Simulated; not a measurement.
The calculation used an electronic-structure code, DFT PBE, scalar-relativistic, plane waves, PAW. All cells share a 420 eV cutoff and Γ-centred k meshes spaced at most about 0.3 Å⁻¹ (about 0.25 or finer for metals, 2π included). No spin polarisation.

These are static total energies at zero pressure.

Two relaxed structures of Si₅N:

A.

Space group P3m1 (No. 156). a = 3.710 Å, b = 3.710 Å, c = 8.611 Å, α = 90.00°, β = 90.00°, γ = 120.00°
```json
{"atom": "Si", "site": "1b", "symmetry": "3m.", "x": "0.3333", "y": "0.6667", "z": "0.3106"}
{"atom": "Si", "site": "1b", "symmetry": "3m.", "x": "0.3333", "y": "0.6667", "z": "0.5848"}
{"atom": "Si", "site": "1c", "symmetry": "3m.", "x": "0.6667", "y": "0.3333", "z": "0.6847"}
{"atom": "Si", "site": "1c", "symmetry": "3m.", "x": "0.6667", "y": "0.3333", "z": "0.9593"}
{"atom": "Si", "site": "1a", "symmetry": "3m.", "x": "0.0000", "y": "0.0000", "z": "0.2109"}
{"atom": "N", "site": "1a", "symmetry": "3m.", "x": "0.0000", "y": "0.0000", "z": "0.9997"}
```

B.

Space group Cm (No. 8). a = 6.792 Å, b = 3.616 Å, c = 8.797 Å, α = 90.00°, β = 102.09°, γ = 90.00°
```json
{"atom": "Si", "site": "2a", "symmetry": "m", "x": "0.3710", "y": "0.0000", "z": "0.6916"}
{"atom": "Si", "site": "2a", "symmetry": "m", "x": "0.2974", "y": "0.0000", "z": "0.4161"}
{"atom": "Si", "site": "2a", "symmetry": "m", "x": "0.0964", "y": "0.5000", "z": "0.3202"}
{"atom": "Si", "site": "2a", "symmetry": "m", "x": "0.0539", "y": "0.5000", "z": "0.0451"}
{"atom": "Si", "site": "2a", "symmetry": "m", "x": "0.0721", "y": "0.0000", "z": "0.7842"}
{"atom": "N", "site": "2a", "symmetry": "m", "x": "0.1090", "y": "0.0000", "z": "0.9928"}
```

**Question.** Which form is favoured at zero pressure, and by what margin per atom?

**Answer.** B is lower, by 22 meV/atom. A has space group P3m1 (No. 156), 17.1 Å³/atom and no gap on its mesh; B has space group Cm (No. 8), 17.6 Å³/atom and no gap. Counting Si atoms around N (those within 1.25 times the shortest such distance or 1.15 times the sum of covalent radii, 1.27 where that leaves under three; a plus sign parts nearer from farther groups), A has N 1+3 and B has N 3. A and B both hold Si–Si nets. Even the lower one lies +0.17 eV/atom against the reference forms of the elements (uncorrected), so neither is stable at this level. In A, around Si on its first site lie 4 Si at 2.31–2.36 Å; Si on its second site has 4 Si at 2.31–2.36 Å; N is surrounded by 1 Si at 1.82 Å and 3 Si at 2.17 Å; 3 more sites not described. In B, around Si on its first site lie 4 Si at 2.31–2.37 Å; around Si on its second site lie 4 Si at 2.32–2.37 Å; around N lie 1 Si at 1.80 Å and 2 Si at 1.92 Å; 3 more sites not described. Origin: A, invented; B, invented, then shaken at random and relaxed again. The lowest form computed isn't among them: it has space group P1 (No. 1), 16.6 Å³/atom and lies 185 meV/atom below the best shown.

For metals, differences of a few meV/atom aren't resolved. Cells relaxed within their symmetry can be saddle points. Some structure types and database cells were kept out of the candidates from the start, so a known form may be missing.
